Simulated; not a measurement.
The calculation used DFT PBE, scalar-relativistic, plane waves, PAW. All cells share a 420 eV cutoff and Γ-centred k meshes spaced at most about 0.3 Å⁻¹ (about 0.25 or finer for metals, 2π included). No spin polarisation.

All energies are static (0 K, no zero-point motion).

Compare these two cells of Rb3Ag, each relaxed at this level.

A.

```xyz
8
Lattice="4.3859 2.5322 8.4108 -4.3859 2.5322 8.4108 0.0000 -5.0644 8.4108" Properties=species:S:1:pos:R:3 pbc="T T T"
Rb   -1.4715    2.5322   14.7189
Rb   -1.4572   -2.5404   14.7189
Rb    2.9287    0.0082   14.7189
Rb    1.4715   -2.5322   10.5135
Rb    1.4572    2.5404   10.5135
Rb   -2.9287   -0.0082   10.5135
Ag    0.0000    0.0000    0.0000
Ag    0.0000    0.0000   12.6162
```

B.

```xyz
4
Lattice="6.1361 0.0000 0.0000 0.0000 6.1361 0.0000 0.0000 0.0000 6.1361" Properties=species:S:1:pos:R:3 pbc="T T T"
Rb    0.0000    3.0681    3.0681
Rb    3.0681    0.0000    3.0681
Rb    3.0681    3.0681    0.0000
Ag    0.0000    0.0000    0.0000
```

Task: Which would you expect to be lower, and how large is the difference?

Result: A is lower, by 68 meV/atom. A has the AlF3 type, space group R-3c (No. 167), 70.1 Å³/atom and no gap on its mesh; B has the Cu3Au (L1_2) type, space group Pm-3m (No. 221), 57.8 Å³/atom and no gap. Counting all near atoms (those within 1.25 times the shortest distance at each site), A has Rb 2, Ag 6 and B has Rb 12, Ag 12. The lower one is the more open, so pressure narrows the difference. Even the lower one lies +0.06 eV/atom against the reference forms of the elements (uncorrected), so neither is stable at this level. Origin: A, invented; B, reached from a Materials Project cell.

Cells relaxed within their symmetry can be saddle points.
